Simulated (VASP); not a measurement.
ScCl:

```
CELL_PARAMETERS angstrom
3.76161 0.00000 0.00000
-1.88080 3.25765 0.00000
0.00000 0.00000 4.83119
ATOMIC_POSITIONS crystal
Sc 0.00000 0.00000 0.50000
Cl 0.00000 0.00000 0.00000
```

The cell was built by a generator and needn't be a form met in nature.

| Quantity | Value |
| --- | --- |
| Program | VASP 6.6.1 |
| Task | relaxation of cell and atoms |
| Functional | PBE |
| Dispersion | ULG |
| Potentials or basis | VASP PAW PBE potentials, release 64 (Sc_sv, Cl) |
| Cutoff | 600 eV |
| k mesh | 8 × 8 × 6 |
| Occupations | fermi-dirac, width 0.02 eV |
| Spin | no spin polarisation |

At the start: pressure -1.5 GPa; volume 29.60 Å³/atom.

Q: How do energy, volume and symmetry change on relaxing?

A: Over 7 steps the energy falls by 57.2 meV/atom and the volume is 25.97 Å³/atom (-12.2 %); space group P6/mmm (No. 191, to 0.05 Å).

Step by step:
```csv
step,energy change (eV),largest force (eV/Å),pressure (GPa),volume (Å³)
1,0.0000,0.0000,-1.52,59.20
2,-0.0747,0.0000,-2.59,56.77
3,-0.0783,0.0000,-2.71,56.21
4,-0.1129,0.0000,0.39,51.17
5,-0.1138,0.0000,-0.11,51.82
6,-0.1142,0.0000,0.03,52.01
7,-0.1143,0.0000,0.00,51.95
```

Final structure:
```
Sc Cl
1.0
     3.50376    0.00000    0.00000
    -1.75188    3.03434    0.00000
     0.00000    0.00000    4.88631
Sc Cl
1 1
Direct
  0.00000 0.00000 0.50000
  0.00000 0.00000 0.00000
```

Caveat: atom-pairwise D2, TS and ULG terms overbind metals.

Timing: the VASP run behind this (2 atoms in its input) took 3.6 min on one MPI rank of Intel Xeon Platinum 8488C (Sapphire Rapids). The host was shared with other jobs.
